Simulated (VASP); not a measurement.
A run of VASP 6.6.1:

The input INCAR:

```
SYSTEM = GeSe
AGGAC    = 0.0          
ALGO     = Normal         ! electronic algorithm
EDIFF    = 1E-7           ! SCF threshold, eV
EDIFFG   = -0.005         ! ionic threshold
ENCUT    = 600            ! plane-wave cutoff, eV
GGA      = MK             ! functional
IBRION   = 2              ! ionic algorithm
ISIF     = 3              ! what is computed and relaxed
ISMEAR   = 0              ! smearing method
LASPH    = .TRUE.         ! aspherical terms in the spheres
LCHARG   = .FALSE.        ! write CHGCAR
LREAL    = .FALSE.        ! projectors in reciprocal space
LUSE_VDW = .TRUE.       
LWAVE    = .FALSE.        ! write WAVECAR
NELM     = 80             ! most SCF steps
NSW      = 90             ! ionic steps
PARAM1   = 0.1234       
PARAM2   = 1.0          
PREC     = Accurate       ! precision mode
SIGMA    = 0.03           ! smearing width, eV
```

Contents of KPOINTS:

```
k-points
0
G
  9 9 8
  0 0 0
```

POSCAR

```
GeSe                                    
1.0
    1.9801547180      1.1432428585      3.3851638327
   -1.9801547180      1.1432428585      3.3851638327
    0.0000000000     -2.2864857171      3.3851638327
  Ge              Se            
     1     1
Direct
     0.0045720262210512    0.0045720262210512    0.0045720262210512
     0.4744279737789551    0.4744279737789551    0.4744279737789551
```

Potentials or basis: VASP PAW PBE potentials, release 64 (Ge_d, Se).

Run with:

```bash
$ cat potpaw_PBE.64/Ge_d/POTCAR potpaw_PBE.64/Se/POTCAR > POTCAR
$ mpirun -np 1 vasp_std > vasp.out
```

Hardware: 1 thread of Intel(R) Xeon(R) 6975P-C (Granite Rapids), on a shared host.

Problem. Estimate the wall time of this run.

Solution. Run time: 4.2 min on 1 thread of Intel(R) Xeon(R) 6975P-C (Granite Rapids), with other jobs on the host, peak memory 0.59 GiB. Counts: scf iterations 31, k points 185, ion steps 5.
